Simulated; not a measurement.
**YSi₂Rh₂, relaxation**

Launch command:

```bash
dft run input.yaml --threads 2 --pin off --max-ram 2560MiB --backend cpu --events-out ev --progress --plain --runs-dir out
```

Input:

```yaml
crystal:
  lattice:
    - [0.0, 4.098664, 0.0]
    - [4.098664, 0.0, 0.0]
    - [2.049332, 2.049332, -4.703102]
  atoms:
    - { symbol: "Y", position: [0.0, 0.0, 0.0] }
    - { symbol: Rh, position: [0.75, 0.25, 0.5], spin: 1, spin_axis: [0.37096, 0.37096, -0.85134] }
    - { symbol: Rh, position: [0.25, 0.75, 0.5], spin: 1, spin_axis: [0.37096, 0.37096, -0.85134] }
    - { symbol: Si, position: [0.375, 0.375, 0.25] }
    - { symbol: Si, position: [0.625, 0.625, 0.75] }
  symmetry: { tolerance: 0.0003 }
kpoints:
  mp_grid: { grid: [6, 6, 6], shift: [0, 0, 0] }
magnetization:
  noncollinear: true
  spin_orbit: true
scf:
  occupations: { method: gaussian, width: 0.0453 }
  lower_state_search: "off"
hamiltonian:
  pseudopotentials: { kind: paw_fr }
  xc: pbe
basis:
  ecutwfc: 420
  fft_grid_basis: typed
relax:
  max_steps: 40
output:
  forces: true
  stress: true
  eigenvalues: true
  bader: true
  populations: true
  elf: true
  write_potential: true
  volumetric_format: npy
  dos:
    e_range: [-12, 8]
    de: 0.05
    projected: { site_lists: { Rh: [Rh], Si: [Si], "Y": ["Y"] } }
    method: { smearing: { sigma: 0.1, scheme: gaussian } }
  write_density: true
checkpoint:
  read: saved_state
```

Origin of the cell: a known structure type with other elements, at an estimated volume, so it need not be a known compound.

The saved state is a converged single point of the same cell.

Steps:

```
step  ΔF (meV/atom)  max force component (eV/Å)  SCF iterations  step was
   1            0.0                       0.689              13  accepted
   2           -3.3                       0.156               4  accepted
   3           -3.4                       0.004               4  accepted
   4           -3.4                       0.004               3  accepted
```

Before:

Space group I4/mmm (No. 139); the run's cell has a = 4.099 Å, b = 4.099 Å, c = 5.524 Å, α = 68.23°, β = 68.23°, γ = 90.00°. Shortest distances: Si–Si 2.35 Å, Rh–Si 2.36 Å, Rh–Rh 2.90 Å, Rh–Y 3.12 Å, Si–Y 3.13 Å.

The relaxed structure.

Space group I4/mmm (No. 139); the run's cell has a = 4.099 Å, b = 4.099 Å, c = 5.524 Å, α = 68.23°, β = 68.23°, γ = 90.00°. Shortest distances: Si–Si 2.30 Å, Rh–Si 2.37 Å, Rh–Rh 2.90 Å, Si–Y 3.12 Å, Rh–Y 3.12 Å.

```yaml
crystal:
  lattice:
    - [0.00000, 4.09866, 0.00000]
    - [4.09866, 0.00000, 0.00000]
    - [2.04933, 2.04933, -4.70310]
  atoms:
    - { symbol: Y, position: [0.00000, 0.00000, 0.00000] }
    - { symbol: Rh, position: [0.75000, 0.25000, 0.50000] }
    - { symbol: Rh, position: [0.25000, 0.75000, 0.50000] }
    - { symbol: Si, position: [0.37760, 0.37760, 0.24480] }
    - { symbol: Si, position: [0.62240, 0.62240, 0.75520] }
```

```
Free energy lowered by  : 3.4 meV/atom
Final pressure          : 7.56 GPa
Relaxation steps listed : 4
```

Caveats: a starting moment was lost; no moments, though an odd count or open d shells may carry them; the SCF threshold is looser than advised for a stress; the relaxation held the start's symmetry, so the end may be a saddle point.

Time: 3.4 min on 2 threads of Intel(R) Xeon(R) Platinum 8375C CPU @ 2.90GHz (Ice Lake) (shared host), peak memory 1.1 GiB, from a saved density.
